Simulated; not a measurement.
Structures of Mo3C: which is lowest?

Plane-wave DFT with scalar-relativistic PAW potentials, cutoff 420 eV, Γ-centred meshes chosen by cell and gap, Gaussian smearing with energies taken to zero width. Every cell was relaxed (cell and atoms) in a run of its own, within the symmetry of its start. Functional: PBE.

Relaxed structures (starts from databases or built by putting these elements on another compound's sites):
A. Fm-3m, 4 atoms in the computed cell, a = 5.995 Å; sites (symmetry × multiplicity) Mo -43m × 8 + m-3m × 4, C m-3m × 4; start: built
B. I4/mmm, 4 atoms in the computed cell, a = 3.454 Å, c = 8.987 Å; sites (symmetry × multiplicity) Mo -4m2 × 4 + 4/mmm × 2, C 4/mmm × 2; start: built
C. Pm-3m, 4 atoms in the computed cell, a = 4.092 Å; sites (symmetry × multiplicity) Mo 4/mm.m × 3, C m-3m × 1; start: built
D. Pm-3n, 8 atoms in the computed cell, a = 4.719 Å; sites (symmetry × multiplicity) Mo -4m.2 × 6, C m-3. × 2; start: built

**Question.** Rank them by energy. Could pressure change the order?

**Answer.**
| structure | group | E − E(lowest) (meV/atom) | V (Å³/atom) | gap on mesh (eV) |
| --- | --- | --- | --- | --- |
| D | Pm-3n | 0.0 | 13.14 | 0.00 |
| B | I4/mmm | 93 | 13.40 | 0.00 |
| C | Pm-3m | 127 | 17.13 | 0.00 |
| A | Fm-3m | 335 | 13.47 | 0.00 |

D is lowest, 93 meV/atom under B. The lowest is also the densest of these, so pressure wouldn't bring one of the others in at first order. Other structures may lie lower than all of these, and vibrations aren't counted.

Timing: 4 timed runs behind this (PBE cell relaxation; inputs of 4 to 8 atoms) needed 27 s to 2.4 min of wall time each, on one thread of Arm Neoverse V2 or Intel Xeon Platinum 8488C (Sapphire Rapids). Launch command: `dft run input.yaml --threads 1 --pin off --max-ram 2560MiB --backend cpu --events-out ev --progress --plain --runs-dir out`. The hosts were shared with other jobs. The program was a development build.
